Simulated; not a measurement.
All numbers below come from an electronic-structure code, DFT PBE, scalar-relativistic, plane waves, PAW. All cells share a 420 eV cutoff and Γ-centred k meshes spaced at most about 0.3 Å⁻¹ (2π included). No spin polarisation in the final relaxations.

These are static total energies at zero pressure. All come from trial cells, and lower structures may exist.

**Question.** Order these relaxed structures of GaBAs2 by energy, lowest first, with the energy over the lowest of them.
1.

```cif
data_structure
_symmetry_space_group_name_H-M 'P-4m2'
_symmetry_Int_Tables_number 115
_cell_length_a 3.6874
_cell_length_b 3.6874
_cell_length_c 5.4200
_cell_angle_alpha 90.000
_cell_angle_beta 90.000
_cell_angle_gamma 90.000
_cell_volume 73.70
loop_
_atom_site_label
_atom_site_type_symbol
_atom_site_symmetry_multiplicity
_atom_site_Wyckoff_symbol
_atom_site_fract_x
_atom_site_fract_y
_atom_site_fract_z
_atom_site_occupancy
Ga1 Ga 1 a 0.00000 0.00000 0.00000 1
B1 B 1 c 0.50000 0.50000 0.50000 1
As1 As 2 g 0.00000 0.50000 0.71199 1
```

2.

```cif
data_structure
_symmetry_space_group_name_H-M 'P3m1'
_symmetry_Int_Tables_number 156
_cell_length_a 3.7056
_cell_length_b 3.7056
_cell_length_c 6.2393
_cell_angle_alpha 90.000
_cell_angle_beta 90.000
_cell_angle_gamma 120.000
_cell_volume 74.19
loop_
_atom_site_label
_atom_site_type_symbol
_atom_site_symmetry_multiplicity
_atom_site_Wyckoff_symbol
_atom_site_fract_x
_atom_site_fract_y
_atom_site_fract_z
_atom_site_occupancy
Ga1 Ga 1 b 0.33333 0.66667 0.00370 1
B1 B 1 c 0.66667 0.33333 0.50452 1
As1 As 1 b 0.33333 0.66667 0.39932 1
As2 As 1 c 0.66667 0.33333 0.84046 1
```

3.

```cif
data_structure
_symmetry_space_group_name_H-M 'R3m:H'
_symmetry_Int_Tables_number 160
_cell_length_a 3.7256
_cell_length_b 3.7256
_cell_length_c 18.5830
_cell_angle_alpha 90.000
_cell_angle_beta 90.000
_cell_angle_gamma 120.000
_cell_volume 223.38
loop_
_atom_site_label
_atom_site_type_symbol
_atom_site_symmetry_multiplicity
_atom_site_Wyckoff_symbol
_atom_site_fract_x
_atom_site_fract_y
_atom_site_fract_z
_atom_site_occupancy
Ga1 Ga 3 a 0.33333 0.66667 0.16747 1
B1 B 3 a 0.00000 0.00000 0.00193 1
As1 As 3 a 0.00000 0.00000 0.11369 1
As2 As 3 a 0.33333 0.66667 0.30024 1
```

**Answer.** 1 (0 meV/atom), 3 (32 meV/atom), 2 (47 meV/atom). Forms: 1 Ga and B ordered on zinc blende sites, P-4m2; 3 Ga and B ordered on zinc blende sites, R3m; 2 Ga and B ordered on wurtzite sites, P3m1. Counting As atoms around B and Ga (those within 1.25 times the shortest such distance or 1.15 times the sum of covalent radii): cell 1 has Ga 4, B 4; cell 3 has Ga 4, B 4; cell 2 has Ga 4, B 4.

Cells relaxed within their symmetry can be saddle points. Some types were kept out of the candidates beforehand, so the set may lack a known form.

Cost: 3 of the runs behind this (PBE cell relaxation; inputs of 4 atoms) needed 80 s to 2.6 min of wall time each, on one thread of Intel Xeon Platinum 8259CL (Skylake/Cascade Lake). Launch command: `dft run input.yaml --threads 1 --pin off --max-ram 2560MiB --backend cpu --events-out ev --progress --plain --runs-dir out`. The hosts were shared, so the times are rough. The program was a development build.
